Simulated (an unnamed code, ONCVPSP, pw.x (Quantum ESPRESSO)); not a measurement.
## Si: does the ONCV potential hold in the solid?

ONCVPSP 4.0.1.1 (patched build) input, shortened (lines: element, Z, core and valence counts, functional; n l f; lmax; l rc ep ncon nbas qcut; lloc lpopt rc5 dvloc0; l nproj debl; icmod fcfact rcfact), PBEsol, scalar-relativistic:

```
  Si 14.00    3    2  -116133      upf
    1    0    2.00
    2    0    2.00
    2    1    6.00
    3    0    2.00
    3    1    2.00
    2
    0    1.65    0.00    4    7    4.00
    1    2.10    0.00    4    8    3.50
    2    2.25    0.24    4    7    4.40
    4    5    1.35    3.00
    0    2    2.30
    1    2    2.10
    2    2    0.80
    2    0.50    0.80
```

Crystal test: diamond Si in pw.x 7.5, no spin, 9³ k-points, Fermi–Dirac smearing 0.01 Ry, cutoffs 50/200 Ry. The reference is all-electron LAPW (unnamed code) with the same functional, mesh and smearing; V0 and B0 come from Birch–Murnaghan fits to the pressures at five volumes. Errors are pseudo minus all-electron; Δ is the rms difference of the E(V) curves that follow from these fits, minima aligned, over ±6 % about the mean V0. Mesh and smearing are coarse, so the numbers serve the comparison and aren't converged zero-temperature values; the lattice is a test structure that the element need not adopt.

All-electron: a0 = 5.432 Å (V0 = 20.04 Å³/atom), B0 = 93.4 GPa.

Task: How far does the potential miss the all-electron equation of state?

Result: mean pressure error (GPa): -0.36; a0 (Å): 5.425; a0 error (%): -0.13; B0 error (%): -0.3; Δ (meV/atom): 1.6.

| V (Å³/atom) | P all-electron (GPa) | P pseudo (GPa) |
| --- | --- | --- |
| 19.005 | 5.52 | 5.06 |
| 19.505 | 2.66 | 2.26 |
| 20.005 | 0.14 | -0.21 |
| 20.505 | -2.06 | -2.37 |
| 21.005 | -4.00 | -4.27 |

Task: At the middle volume, how do free energy and pressure move when the wave cutoff is lowered (ecutrho kept at four times it)?

Result:

| cutoff (Ry) | shift of F (meV/atom) | shift of P (GPa) |
| --- | --- | --- |
| 22 | +12.0 | +0.07 |
| 30 | +5.7 | -0.10 |
| 40 | +1.2 | +0.03 |

The run at the middle volume (35 k-points, 7 iterations) took about 7.8 s on one core of a shared host (Neoverse-V2, 96 threads, 371 GiB, load 10).
